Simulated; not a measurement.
Method: DFT PBE, scalar-relativistic, plane waves, PAW. All cells share a 420 eV cutoff and Γ-centred k meshes spaced at most about 0.3 Å⁻¹ (about 0.25 or finer for metals, 2π included). No spin polarisation.

All energies are static (0 K, no zero-point motion).

Two forms of Sb3Pb were relaxed alike.

A.

```cif
data_structure
_symmetry_space_group_name_H-M 'I4/mmm'
_symmetry_Int_Tables_number 139
_cell_length_a 4.5921
_cell_length_b 4.5921
_cell_length_c 11.0783
_cell_angle_alpha 90.000
_cell_angle_beta 90.000
_cell_angle_gamma 90.000
_cell_volume 233.61
loop_
_atom_site_label
_atom_site_type_symbol
_atom_site_symmetry_multiplicity
_atom_site_Wyckoff_symbol
_atom_site_fract_x
_atom_site_fract_y
_atom_site_fract_z
_atom_site_occupancy
Sb1 Sb 2 b 0.50000 0.50000 0.00000 1
Sb2 Sb 4 d 0.50000 0.00000 0.25000 1
Pb1 Pb 2 a 0.00000 0.00000 0.00000 1
```

B.

```cif
data_structure
_symmetry_space_group_name_H-M 'Pm-3m'
_symmetry_Int_Tables_number 221
_cell_length_a 4.8768
_cell_length_b 4.8768
_cell_length_c 4.8768
_cell_angle_alpha 90.000
_cell_angle_beta 90.000
_cell_angle_gamma 90.000
_cell_volume 115.99
loop_
_atom_site_label
_atom_site_type_symbol
_atom_site_symmetry_multiplicity
_atom_site_Wyckoff_symbol
_atom_site_fract_x
_atom_site_fract_y
_atom_site_fract_z
_atom_site_occupancy
Sb1 Sb 3 c 0.00000 0.50000 0.50000 1
Pb1 Pb 1 a 0.00000 0.00000 0.00000 1
```

Task: Which form is favoured at zero pressure, and by what margin per atom?

Result: They are level within the accuracy (under 1 meV/atom apart). A has the TiAl3 (D0_22) type, space group I4/mmm (No. 139), 29.2 Å³/atom and no gap on its mesh; B has the Cu3Au (L1_2) type, space group Pm-3m (No. 221), 29.0 Å³/atom and no gap. Counting Sb atoms around Pb (those within 1.25 times the shortest such distance or 1.15 times the sum of covalent radii; a plus sign parts nearer from farther groups; the shortest distance is added where it is long for a bond), A has Pb 4+8 and B has Pb 12 from 3.4 Å. Even the lower one lies +0.21 eV/atom against the reference forms of the elements (uncorrected), so neither is stable at this level. In A, around Sb on a site of symmetry 4/mmm lie 4 Pb at 3.25 Å and 8 Sb at 3.60 Å; Sb on a site of symmetry -4m2 has 4 Sb at 3.25 Å, 4 Pb at 3.60 Å and 4 Sb at 3.60 Å; Pb has 4 Sb at 3.25 Å and 8 Sb at 3.60 Å. In B, Sb is surrounded by 4 Pb at 3.45 Å and 8 Sb at 3.45 Å; Pb has 12 Sb at 3.45 Å. Both come from invented guesses. The lowest form computed isn't among them: it has space group Im-3m (No. 229), 31.2 Å³/atom and lies 148 meV/atom below the best shown.

The k mesh leaves some 4 meV/atom of noise in the energy of each metallic cell. Spin–orbit coupling, which can matter for Pb and Sb, is left out. Cells relaxed within their symmetry can be saddle points. Some structure types and database cells were kept out of the candidates from the start, so a known form may be missing.
